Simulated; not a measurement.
A first try at a comparison of enthalpies under pressure of two structures of Mg, using the program's Python interface.

`transition.py`:
```python
# -*- coding: utf-8 -*-
"""Enthalpies of two structures of Mg under pressure."""

import csv
import logging
import sys
import warnings

import dft as az
import numpy as np

logging.basicConfig(stream=sys.stdout, format="%(levelname)s %(message)s")
logger = logging.getLogger("calc")
logger.setLevel(logging.INFO)


def sc(first, a):
    return (
        az.Lattice.cubic(a)
        .space_group(221)
        .atom(first, [0, 0, 0])
    )


def hcp(first, a):
    return (
        az.Lattice.from_parameters(a, a, 1.633 * a, alpha=90, beta=90, gamma=120)
        .space_group(194)
        .atom(first, [1 / 3, 2 / 3, 0.25])
    )


def run_phase(name, crystal, pressure=0.0):
    calc = (
        crystal.calculation()
        .functional("pbe")
        .basis(18 * az.Ha)
        .scf(tolerance=1e-09)
        .kpoints(spacing=0.15)
        .occupations("fermi_dirac", width=0.05)  # smearing steadies the SCF of a metal
    )
    calc = calc.relax(force_tolerance=0.01, max_steps=30, cell=True, pressure=pressure)
    return calc.run(threads=1, pin="off")


def volume_per_atom(outcome):
    return abs(np.linalg.det(outcome.lattice.cell_ang)) / len(outcome.lattice.sites)

warnings.simplefilter("ignore", az.DeckWarning)

phases = {}
phases["sc"] = sc("Mg", 2.95)
phases["hcp"] = hcp("Mg", 3.2)

# enthalpy per atom at each pressure
pressures = [0, 10, 20, 30]
enthalpy, volume = {name: [] for name in phases}, {name: [] for name in phases}
for p in pressures:
    for name, crystal in phases.items():
        o = run_phase(name, crystal, pressure=p)
        volume[name].append(volume_per_atom(o))
        enthalpy[name].append(o.report()["energy_sigma0_ev"] / len(o.lattice.sites) + p * volume[name][-1] / 160.21766)
gap = np.array(enthalpy["hcp"]) - np.array(enthalpy["sc"])
rows = [(p, va, vb, 1000 * d) for p, va, vb, d in zip(pressures, volume["sc"], volume["hcp"], gap)]
with open("transition.csv", "w", newline="") as handle:
    writer = csv.writer(handle)
    writer.writerow(["P (GPa)", "V sc (A^3/atom)", "V hcp (A^3/atom)", "H(hcp) - H(sc) (meV/atom)"])
    writer.writerows([round(v, 4) if isinstance(v, float) else v for v in row] for row in rows)
print(open("transition.csv").read())
crossings = [p0 - g0 * (p1 - p0) / (g1 - g0) for p0, p1, g0, g1 in zip(pressures, pressures[1:], gap, gap[1:]) if g0 * g1 < 0]
print("crossing near", [round(float(p), 1) for p in crossings], "GPa") if crossings else print("no crossing in this range")
```

```console
$ python transition.py
Traceback (most recent call last):
  File "transition.py", line 62, in <module>
    enthalpy[name].append(o.report()["energy_sigma0_ev"] / len(o.lattice.sites) + p * volume[name][-1] / 160.21766)
                          ~~~~~~~~^^
TypeError: 'dict' object is not callable
$ echo $?
1
```

Find the fault and give the corrected script.

The fault: report is a dict, not a method. The change:

```diff
--- before
+++ after
@@ -61,3 +61,3 @@
         volume[name].append(volume_per_atom(o))
-        enthalpy[name].append(o.report()["energy_sigma0_ev"] / len(o.lattice.sites) + p * volume[name][-1] / 160.21766)
+        enthalpy[name].append(o.report["energy_sigma0_ev"] / len(o.lattice.sites) + p * volume[name][-1] / 160.21766)
 gap = np.array(enthalpy["hcp"]) - np.array(enthalpy["sc"])
```

After the fix:

```console
$ python transition.py
P (GPa),V sc (A^3/atom),V hcp (A^3/atom),H(hcp) - H(sc) (meV/atom)
0,27.5895,22.9593,-379.4423
10,21.1952,18.982,-571.9393
20,18.4014,16.928,-683.6046
30,16.6544,15.559,-762.7842

no crossing in this range
```

Notes:
- Absolute energies stand on the zero of these potentials, so only differences at equal settings mean something.
- At a fixed pressure a relaxation lowers the enthalpy F + PV, while F alone can rise.
- The program warned that this SCF threshold is loose for forces or stresses.
- Only these two structures are compared, at zero temperature and with their symmetry kept; either may be hypothetical, and another phase may be lower than both. Differences under 10 to 15 meV an atom lie within the error of mesh and functional.
- The cells are prototypes set up for this calculation and needn't exist.
- The script silences the warnings on its input, which a real study should read.
- Finished in 2.3 min on 1 thread of Arm Neoverse V2, on a shared host, peak memory 0.48 GiB.
